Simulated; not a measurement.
Computed with an electronic-structure code, DFT PBE, scalar-relativistic, plane waves, PAW. All cells share a 420 eV cutoff and Γ-centred k meshes spaced at most about 0.3 Å⁻¹ (about 0.25 or finer for metals, 2π included). No spin polarisation.

Each guess is relaxed in cell and atoms at zero pressure, on a coarse mesh first where it starts far from rest and then on a converged one. The steps can't lower the symmetry of the start, but it can rise. Energies are static (0 K, no zero-point motion).

Two unrelaxed guesses for Ga3AsN2:

A.

```
CELL_PARAMETERS angstrom
-1.80674 1.80674 7.66534
1.80674 -1.80674 7.66534
1.80674 1.80674 -7.66534
ATOMIC_POSITIONS crystal
Ga 0.00000 0.00000 0.00000
Ga 0.66667 0.66667 0.00000
Ga 0.33333 0.33333 0.00000
As 0.50000 0.50000 0.00000
N 0.83333 0.83333 0.00000
N 0.16667 0.16667 0.00000
```

B.

```
CELL_PARAMETERS angstrom
3.61347 0.00000 0.00000
-1.80674 3.12936 0.00000
0.00000 0.00000 8.85117
ATOMIC_POSITIONS crystal
Ga 0.00000 0.00000 0.00000
Ga 0.66667 0.33333 0.66667
Ga 0.33333 0.66667 0.33333
As 0.66667 0.33333 0.41667
N 0.00000 0.00000 0.75000
N 0.33333 0.66667 0.08333
```

Task: Which guess leads to the lower structure, and by how much?

Result: B ends lower, by 0.51 eV/atom. A: I4/mmm at 16.7 Å³/atom → I4/mmm at 13.5 Å³/atom; B: P3m1 at 16.7 Å³/atom → P3m1 at 15.3 Å³/atom. Counting As or N atoms around Ga (for each partner element, those within 1.25 times its shortest distance or 1.15 times the sum of covalent radii, where it is the nearest in units of that sum or under 1.3; a plus sign parts groups by distance over the sum of covalent radii; a slash parts the counts of unlike sites), the end of A has Ga 2/4+2 and the end of B has Ga 4. End of A. Conventional cell: a = 3.436 Å, c = 13.761 Å. Around Ga on a site of symmetry 4mm lie 1 N at 1.94 Å, 4 N at 2.43 Å and 1 As at 2.54 Å; As is surrounded by 6 Ga at 2.43–2.54 Å; N has 1 Ga at 1.94 Å and 5 Ga at 2.40–2.43 Å; 1 more site not described. End of B. Conventional cell: a = 3.468 Å, c = 8.795 Å. Around Ga on its first site lie 1 N at 1.96 Å and 3 As at 2.34 Å; As has 3 Ga at 2.34 Å and 1 Ga at 2.50 Å; N on its first site has 4 Ga at 1.98–2.08 Å; 3 more sites not described.

Ends held by symmetry can be saddle points. Neither end is the lowest form computed: that has As and N ordered on zinc blende sites, space group I-4m2 (No. 119) and lies 42 meV/atom below the better end. Some candidate types were left out of the draw beforehand, so a known form may be missing.
